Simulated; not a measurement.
## Trial structures of Y2Hf2F: starts and ends

Computed with DFT PBE, scalar-relativistic, plane waves, PAW. All cells share a 420 eV cutoff and Γ-centred k meshes spaced about 0.3 Å⁻¹ or finer (0.25 for metals, 2π included). No spin polarisation in the final relaxations.

Each guess was relaxed in cell and atoms at zero pressure, within the symmetry of its start. Temperature and zero-point effects are left out. Coordination counts Hf or Y atoms around F (for each partner element, those within 1.25 times its shortest distance or 1.15 times the sum of covalent radii, where it is the nearest in units of that sum or under 1.3).

| guess | made from | start group | V start (Å³/atom) | end group | V end (Å³/atom) | coordination at the end | gap on mesh (eV) | E over the lowest end (meV/atom) |
| --- | --- | --- | --- | --- | --- | --- | --- | --- |
| 1 | a cell proposed by chemical analogy | P-3m1 | 18.7 | ? | ? | ? | ? | ? |
| 2 | random cell | P-4m2 | 19.7 | P-4m2 | 23.7 | F 4 | 0 | 12 |
| 3 | a cell proposed by chemical analogy | R-3m | 18.7 | R-3m | 22.0 | F 6 | 0 | 49 |
| 4 | a cell proposed by chemical analogy | P3m1 | 18.7 | P3m1 | 23.0 | F 4 | 0 | 0 |

Guess 1 as it starts:

```cif
data_structure
_symmetry_space_group_name_H-M 'P-3m1'
_symmetry_Int_Tables_number 164
_cell_length_a 3.3500
_cell_length_b 3.3500
_cell_length_c 9.6200
_cell_angle_alpha 90.000
_cell_angle_beta 90.000
_cell_angle_gamma 120.000
_cell_volume 93.50
loop_
_atom_site_label
_atom_site_type_symbol
_atom_site_symmetry_multiplicity
_atom_site_Wyckoff_symbol
_atom_site_fract_x
_atom_site_fract_y
_atom_site_fract_z
_atom_site_occupancy
Y1 Y 2 d 0.33333 0.66667 0.13000 1
Hf1 Hf 2 d 0.66667 0.33333 0.38500 1
F1 F 1 a 0.00000 0.00000 0.00000 1
```

Task: Predict the end of this guess and its energy over the lowest end.

Result: It ends in space group P-3m1 (No. 164), with a = 3.413 Å, c = 11.040 Å, 22.3 Å³/atom and no gap. It lies 23 meV/atom over the lowest end, above guess 2 and below guess 3. Counting Hf or Y atoms around F, this end has F 6 and the lowest (guess 4) has F 4.

```cif
data_structure
_symmetry_space_group_name_H-M 'P 1'
_symmetry_Int_Tables_number 1
_cell_length_a 3.4129
_cell_length_b 3.4129
_cell_length_c 11.0399
_cell_angle_alpha 90.000
_cell_angle_beta 90.000
_cell_angle_gamma 120.000
_cell_volume 111.36
loop_
_atom_site_label
_atom_site_type_symbol
_atom_site_fract_x
_atom_site_fract_y
_atom_site_fract_z
_atom_site_occupancy
Y1 Y 0.33333 0.66667 0.15800 1
Y2 Y 0.66667 0.33333 0.84200 1
Hf1 Hf 0.66667 0.33333 0.38961 1
Hf2 Hf 0.33333 0.66667 0.61039 1
F1 F 0.00000 0.00000 0.00000 1
```

The zero of energy is the elements' standard structures at the same level (F₂ as a molecule); no fitted shifts are applied.

Task: Is the lowest end bound against the elements?

Result: Yes: its formation energy is −0.86 eV/atom. A negative formation energy is needed for stability but isn't enough: competing phases decide.

For metals, differences of a few meV/atom aren't resolved. These runs have no spin–orbit coupling, which can matter for Hf. A magnetic state wasn't ruled out in cells without spin, among them P-4m2, P-3m1. Cells relaxed within their symmetry can be saddle points. A lower structure may well exist outside this small set. Some types were kept out of the candidates beforehand, so the set may lack a known form.

Timing: 8 of the runs behind this (PBE cell relaxation; inputs of 5 atoms) needed 45 s to 4.5 min of wall time each (median 84 s), on one thread of Intel Xeon Platinum 8259CL (Skylake/Cascade Lake). Launch command: `dft run input.yaml --threads 1 --pin off --max-ram 2560MiB --backend cpu --events-out ev --progress --plain --runs-dir out`. The hosts were shared, so the times are rough. The program was a development build.
